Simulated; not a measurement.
Computed with an electronic-structure code, DFT PBE, scalar-relativistic, plane waves, PAW. All cells share a 420 eV cutoff and Γ-centred k meshes spaced at most about 0.3 Å⁻¹ (about 0.25 or finer for metals, 2π included). No spin polarisation.

These are static total energies at zero pressure.

Two relaxed structures of LuF:

1. Space group P6/mmm (No. 191), hexagonal, a = 3.584 Å, c = 4.277 Å. Lu is surrounded by 2 F at 2.14 Å; around F lie 2 Lu at 2.14 Å.

2. Space group R-3m (No. 166), trigonal, a = 3.648 Å, c = 19.161 Å. Lu is surrounded by 3 F at 2.38 Å and 1 F at 2.57 Å; around F lie 3 Lu at 2.38 Å, 3 F at 2.57 Å and 1 Lu at 2.57 Å.

Task: Which form is favoured at zero pressure, and by what margin per atom?

Result: Cell 2 is lower, by 32 meV/atom. Cell 1 has space group P6/mmm (No. 191), 23.8 Å³/atom and no gap on its mesh; cell 2 has space group R-3m (No. 166), 18.4 Å³/atom and no gap. Counting F atoms around Lu (those within 1.25 times the shortest such distance or 1.15 times the sum of covalent radii, 1.27 where that leaves under three), cell 1 has Lu 2 and cell 2 has Lu 4. The denser one is the lower, and pressure would at first widen the difference. Both come from invented guesses. The lowest form computed isn't among them: it has space group Pmmn (No. 59), 18.4 Å³/atom and lies 90 meV/atom below the best shown.

Cells relaxed within their symmetry can be saddle points. Some structure types and database cells were kept out of the candidates from the start, so a known form may be missing.
